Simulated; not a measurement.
# RbVCl₃, settings compared

Input:

```yaml
crystal:
  lattice:
    - [3.592509, 6.222406, 0.0]
    - [-3.592509, 6.222406, 0.0]
    - [0.0, 0.0, 5.994142]
  atoms:
    - { symbol: Cl, position: [0.1571, 0.1571, 0.25] }
    - { symbol: Cl, position: [0.8429, 0.3142, 0.75] }
    - { symbol: Cl, position: [0.6858, 0.1571, 0.25] }
    - { symbol: Cl, position: [0.8429, 0.8429, 0.75] }
    - { symbol: Cl, position: [0.1571, 0.6858, 0.25] }
    - { symbol: Cl, position: [0.3142, 0.8429, 0.75] }
    - { symbol: Rb, position: [0.6667, 0.6666, 0.25] }
    - { symbol: Rb, position: [0.3334, 0.3333, 0.75] }
    - { symbol: V, position: [0.0, 0.0, 0.0] }
    - { symbol: V, position: [0.0, 0.0, 0.5] }
  symmetry: { tolerance: 0.0003 }
kpoints:
  mp_grid: { grid: [3, 3, 3], shift: [0, 0, 0] }
magnetization:
  spin_polarized: false
scf:
  occupations: { method: fermi_dirac }
hamiltonian:
  pseudopotentials: { kind: paw }
  xc: r2scan
basis:
  ecutwfc: 500
output:
  forces: true
  stress: true
  eigenvalues: true
```

Run with:

```bash
dft run input.yaml --threads 1 --pin off --max-ram 2560MiB --backend cpu --events-out ev --progress --plain --runs-dir out
```

Origin of the cell: a known structure type with other elements, at an estimated volume, so it need not be a known compound.

The smearing width isn't typed, so it takes its default of 0.1 eV.

Output of this run (shortened):

```
SCF iter   1: F=—  HF=-18906.919371 eV  Δρ=7.22e-3  dr2=1.58e-1  dr2_τ=8.88e-2
SCF iter   2: F=—  HF=-18907.134923 eV  Δρ=3.02e-3  dr2=4.23e-2  dr2_τ=8.34e-4
SCF iter   3: F=—  HF=-18907.132627 eV  Δρ=2.89e-3  dr2=2.88e-2  dr2_τ=8.01e-4
SCF iter   4: F=—  HF=-18907.128355 eV  Δρ=1.54e-3  dr2=7.56e-3  dr2_τ=1.29e-4
SCF iter   5: F=—  HF=-18907.127471 eV  Δρ=5.15e-4  dr2=1.25e-3  dr2_τ=2.70e-5
SCF iter   6: F=—  HF=-18907.127378 eV  Δρ=1.68e-4  dr2=7.73e-5  dr2_τ=3.77e-6
SCF iter   7: F=—  HF=-18907.127551 eV  Δρ=4.21e-5  dr2=4.13e-6  dr2_τ=4.12e-7
SCF iter   8: F=—  HF=-18907.127553 eV  Δρ=8.91e-6  dr2=1.44e-7  dr2_τ=1.42e-8
SCF iter   9: F=-18907.127554 eV  HF=-18907.127554 eV  Δρ=1.90e-6  dr2=5.65e-9  dr2_τ=3.75e-10
SCF 1 converged in 9 iterations: F = -18907.127554 eV  dr2 = 5.65e-9
SCF converged after 9 iterations
Free energy (F): -18907.127554 eV
Harris-Foulkes:  -18907.127554 eV  (|F-HF|=5.10e-9)
Internal energy: -18906.581040 eV  (E = F + TS)
E sigma→0 (E₀):  -18906.854297 eV
Entropy (-TS):   -0.546513 eV (-54.651 meV/atom)
Fermi energy:    6.398198 eV
--- Per-component energies (eV) ---
  E_band       = -888.114448
  E_kinetic    = 2020.690520
  E_local      = -7049.055627  (includes V_loc(G=0)·N_el)
  E_nonlocal   = 431.618194
  E_hartree    = 2781.079880
  E_xc         = -1124.509253
  E_vxc        = -1473.876978  (∫ρ·V_xc dr)
  E_paw        = -11516.033673  (= ΣΔE_a)
  E_vpaw       = -462.831340  (= ΣTr[D̂ρ^β])
  E_aug_tail   = 0.000589  (compensation charges beyond the density's cutoff)
  E_vtau       = 83.182666  (kinetic-family band-sum trace: ∫τ·v_τ [+ j·A + Jᵃ·Aᵃ] dr)
  E_ewald      = -4448.727815
  E_core_change = -1.643857  (= ΣΔE_core)
  E_smearing   = -0.546513  (= −TS)
  Σ components = -18907.127554   (vs F -18907.127554, Δ=0.00e0)
--- Forces (eV/Å), atoms counted from 1 ---
  atom   1  Cl     0.000000    -0.085243     0.000000
[… 4 lines left out …]
  atom   6  Cl    -0.073823    -0.042622     0.000000
  atom   7  Rb    -0.000000     0.000000     0.000000
  atom   8  Rb     0.000000    -0.000000    -0.000000
  atom   9  V     -0.000000     0.000000     0.000000
  atom  10  V     -0.000000     0.000000     0.000000
  max |Σ_I F_I| component: 4.15e-17 eV/Å
--- Stress (GPa, compression-positive) ---
       -1.248723      -0.000000       0.000000
       -0.000000      -1.248723      -0.000000
        0.000000      -0.000000      -4.021509
  P = ⅓ Tr σ = -2.1730 GPa (-21.730 kbar)
```

The same input was run again with these changes:

1. `scf.occupations.method` fermi_dirac → methfessel_paxton; `scf.occupations.width` default → 0.3
2. `scf.mixing.algorithm` default → anderson; `scf.mixing.beta` default → 0.3
3. `basis.ecutwfc` 500 → "44.1 Ry"
4. `crystal.atoms[0].symbol` Cl → CLx; `scf.max_iter` default → 100

```
 run            end  SCF iterations  P (GPa)  max force component (eV/Å)  moment (μB)  ΔE(σ→0) (meV/atom)
base      converged               9    -2.17                       0.085            –                   0
   1      converged               9    -2.21                       0.089            –                2.04
   2      converged              11    -2.17                       0.085            –                0.00
   3      converged               9    -2.17                       0.085            –               -0.76
   4  input refused               0        –                           –            –                   –
```

Energies are compared only where functional, datasets, charge and starting cell are the same.

Caveats of the base run: no spin polarisation, so a magnetic state may lie lower; the k mesh is coarse if the cell is a metal.

Run 1: wide smearing.

The base run took 14 s on 1 thread of Intel(R) Xeon(R) Platinum 8375C CPU @ 2.90GHz (Ice Lake), on a shared host, peak memory 1.2 GiB, from the program's own first density.
